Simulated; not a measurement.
The calculation used an electronic-structure code, DFT PBE, scalar-relativistic, plane waves, PAW. All cells share a 420 eV cutoff and Γ-centred k meshes spaced about 0.3 Å⁻¹ or finer (0.25 for metals, 2π included). No spin polarisation in the final relaxations.

Temperature and zero-point effects are left out. All come from trial cells, and lower structures may exist.

Question: These unrelaxed guesses for Ti₂TeS are each relaxed within their symmetry. Order them by the energy at which they end, lowest first.
A.

```
Ti Te S
1.0
     3.51102    0.00000    0.00000
    -1.75551    3.04063    0.00000
     0.00000    0.00000   13.51313
Ti Te S
4 2 2
Direct
  0.66667 0.33333 0.62788
  0.33333 0.66667 0.37212
  0.33333 0.66667 0.12788
  0.66667 0.33333 0.87212
  0.00000 0.00000 0.50000
  0.00000 0.00000 0.00000
  0.00000 0.00000 0.75000
  0.00000 0.00000 0.25000
```

B.

```
Ti Te S
1.0
     3.99578    0.00000    0.00000
    -1.99789    3.46045    0.00000
     0.00000    0.00000    5.24306
Ti Te S
2 1 1
Direct
  0.00000 0.00000 0.74682
  0.00000 0.00000 0.25318
  0.33333 0.66667 0.00000
  0.66667 0.33333 0.50000
```

C.

```
Ti Te S
1.0
     3.60000    0.00000    0.00000
    -1.80000    3.11769    0.00000
     0.00000    0.00000   14.70000
Ti Te S
4 2 2
Direct
  0.66667 0.33333 0.90000
  0.33333 0.66667 0.10000
  0.66667 0.33333 0.60000
  0.33333 0.66667 0.40000
  0.66667 0.33333 0.25000
  0.33333 0.66667 0.75000
  0.00000 0.00000 0.00000
  0.00000 0.00000 0.50000
```

Answer: C (ends in P6_3/mmc, 0 meV/atom), B (ends in P-6m2, 32 meV/atom), A (ends in P6_3/mmc, 87 meV/atom).

Spin–orbit coupling, which can matter for Te, is left out. Cells relaxed within their symmetry can be saddle points. Some candidate types were left out of the draw beforehand, so a known form may be missing.

Run times: 6 of the runs behind this (PBE cell relaxation; inputs of 4 to 8 atoms) took 20 to 83 s of wall time each (median 38 s), on one thread of Intel Xeon 6975P-C (Granite Rapids). Launch command: `dft run input.yaml --threads 1 --pin off --max-ram 2560MiB --backend cpu --events-out ev --progress --plain --runs-dir out`. The hosts were shared, so the times are rough. The program was a development build.
